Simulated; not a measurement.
## Polymorphs of Sc₂GeTe₂

Method: DFT PBE, scalar-relativistic, plane waves, PAW. All cells share a 420 eV cutoff and Γ-centred k meshes spaced at most about 0.3 Å⁻¹ (about 0.25 or finer for metals, 2π included). Spin is collinear in cells that carry moments; the others ran without spin or lost their moments.

Formation energies are uncorrected and refer to the elements' standard structures at the same level.

These are static total energies at zero pressure. Only the structures computed here compete, so a lower one can exist. Weakly bound directions are ill-defined at this level, which has no dispersion term (P-6m2), and this can change margins and order among such cells. These runs have no spin–orbit coupling, which can matter for Te. The reference form of Te is held partly by dispersion forces, which this level lacks. Another magnetic order may lie lower.

Invented guesses were relaxed alike, and ends that match in structure, energy and magnetic state were merged. ΔE counts from the first row. Coordination counts Ge or Te atoms around Sc (for each partner element, those within 1.25 times its shortest distance or 1.15 times the sum of covalent radii, where it is the nearest in units of that sum or under 1.3). The ends were matched against large subsets of the Crystallography Open Database and the Materials Project, so a missing match doesn't prove that a structure is unreported.

| # | reached from | type and space group | atoms | Å³/atom | coordination | ΔE (meV/atom) | gap on mesh (eV) | moments | in databases |
| --- | --- | --- | --- | --- | --- | --- | --- | --- | --- |
| 1 | random cell | P-6m2 (No. 187) | 5 | 38.6 | Sc 4 | 0 | 0.00 | none | no match |
| 2 | HoSi2Os2 type (I4/mmm) | I4/mmm (No. 139) | 5 | 30.5 | Sc 4 | 322 | 0.00 | parallel, 0.2 μB | no match |
| 3 | random cell | P4/mmm (No. 123) | 5 | 42.2 | Sc 5 | 367 | 0.00 | none | no match |

The lowest: Space group P-6m2 (No. 187), hexagonal, a = 4.144 Å, c = 12.967 Å. Around Sc lie 1 Ge at 2.70 Å and 3 Te at 2.81 Å; Ge is surrounded by 2 Sc at 2.70 Å; Te has 3 Sc at 2.81 Å. Its energy over the elements is −0.46 eV/atom. A negative formation energy is needed for stability but isn't enough: competing phases decide. An observed structure of this formula, if there is one, may be missing.

Space group P-6m2 (No. 187). a = 4.144 Å, b = 4.144 Å, c = 12.967 Å, α = 90.00°, β = 90.00°, γ = 120.00°
```tsv
atom	site	symmetry	x	y	z
Sc	2g	3m.	0.0000	0.0000	0.2084
Ge	1a	-6m2	0.0000	0.0000	0.0000
Te	2h	3m.	0.3333	0.6667	0.6785
```

The second: Space group I4/mmm (No. 139), tetragonal, a = 5.021 Å, c = 12.114 Å. Around Sc lie 4 Te at 2.88 Å, 1 Sc at 3.24 Å, 4 Ge at 3.90 Å and 1 Ge at 4.44 Å; Te has 4 Sc at 2.88 Å, 4 Te at 3.55 Å and 4 Ge at 3.93 Å; around Ge lie 8 Sc at 3.90 Å, 8 Te at 3.93 Å and 2 Sc at 4.44 Å. Counting Ge or Te atoms around Sc, the first and the second both have Sc 4. Cells relaxed within their symmetry can be saddle points. Some candidate types were left out of the draw beforehand, so a known form may be missing.
